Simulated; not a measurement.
# TiB4: zone-centre modes

Theory: DFT PBE+D3(BJ), scalar-relativistic, plane waves, PAW. Settings: 420 eV plane-wave cutoff, Γ-centred 14×14×8 mesh, Fermi-Dirac smearing of 0.15 eV. No spin polarisation. Phonons by linear response, acoustic sum rule imposed.

Relaxed structure:
```
Ti B
1.0
     1.52000   -2.59232   -0.00067
     1.52000    2.59232   -0.00067
    -0.53751    0.00000    4.85847
Ti B
1 4
Direct
  0.00000 0.00000 0.00000
  0.58078 0.24107 0.67145
  0.24107 0.58078 0.67145
  0.75893 0.41922 0.32855
  0.41922 0.75893 0.32855
```

The structure comes from a generated guess, relaxed at this level; another structure or a mixture of phases may lie lower. In a metal, frequencies depend on the k mesh and the smearing, soft modes most.

Optical modes at Γ:
```
frequency (cm⁻¹)  degeneracy
             308           1
             374           1
             398           1
             412           1
             439           1
             515           1
             664           1
             719           1
             888           1
             897           1
             946           1
             970           1
```

All 12 optical modes at Γ are real: no displacement of atoms at fixed cell lowers the energy to second order. Strains and modes at other wave vectors aren't tested by this run.

Cost: the PBE+D3(BJ) phonon run behind this took 7.5 min of wall time on one thread of Intel Xeon Platinum 8488C (Sapphire Rapids), with a peak memory of 1.6 GiB. Launch command: `dft run input.yaml --threads 1 --pin off --max-ram 2048MiB --backend cpu --events-out ev --progress --plain --runs-dir out`. The host was shared, so the time is rough. The program was a development build.
